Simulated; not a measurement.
BeF$_{2}$: one input, then a changed one

The structure comes from a relaxation in the same program, started in the fluorite type, and has space group Fm-3m. Whether it is a known phase or the ground state wasn't checked.

First run: DFT, PBE, PAW with the program's default frozen-core files, scalar-relativistic.

Command: `dft run input.yaml --threads 1 --pin off --max-ram 3072MiB --backend cpu --events-out ev --progress --plain --runs-dir out` The run took 22 s on 1 thread of Intel(R) Xeon(R) Platinum 8259CL CPU @ 2.50GHz (Skylake/Cascade Lake) (shared host), peak memory 0.39 GiB.

```yaml
crystal:
  lattice:
    - [0.0, 2.2851492775, 2.2851492775]
    - [2.2851492775, 0.0, 2.2851492775]
    - [2.2851492775, 2.2851492775, 0.0]
  atoms:
    - { symbol: Be, position: [0.0, 0.0, 0.0] }
    - { symbol: F, position: [0.25, 0.25, 0.25] }
    - { symbol: F, position: [0.75, 0.75, 0.75] }
kpoints:
  mp_grid: { grid: [14, 14, 14] }
  band_path:
    path:
      - [0.0, 0.0, 0.0]
      - [0.5, 0.0, 0.5]
      - [0.625, 0.25, 0.625]
      - [0.375, 0.375, 0.75]
      - [0.0, 0.0, 0.0]
      - [0.5, 0.5, 0.5]
      - [0.5, 0.25, 0.75]
      - [0.5, 0.0, 0.5]
    npoints: 14
scf:
  occupations: { method: fermi_dirac, width: 0.05 }
hamiltonian:
  xc: pbe
  pseudopotentials: { kind: paw }
output:
  forces: true
  stress: true
  eigenvalues: true
  efg: { contact_densities: true }
  populations: true
  bader: true
  dos: { projected: true, de: 0.2, e_range: [-14, 8] }
  write_density: true
  write_potential: true
  elf: true
  volumetric_format: npy
```

Result: converged; pressure 0.00 GPa; gap on the k mesh 6.14 eV; 6 SCF iterations.

A second input differs as follows:

```diff
@@ -22,5 +22,6 @@
     npoints: 14
 scf:
-  occupations: { method: fermi_dirac, width: 0.05 }
+  occupations: { method: fixed }
+  max_iter: 80
 hamiltonian:
   xc: pbe
@@ -32,9 +33,3 @@
   efg: { contact_densities: true }
   populations: true
-  bader: true
-  dos: { projected: true, de: 0.2, e_range: [-14, 8] }
-  write_density: true
-  write_potential: true
-  elf: true
-  volumetric_format: npy
```

Question: Does the change harm the result?

Answer: Not here: the run converged; energy at zero smearing 0.0 meV/atom from the first run; pressure 0.00 GPa; gap on the k mesh 6.14 eV; 6 SCF iterations, so the odd setting did no harm in this case.
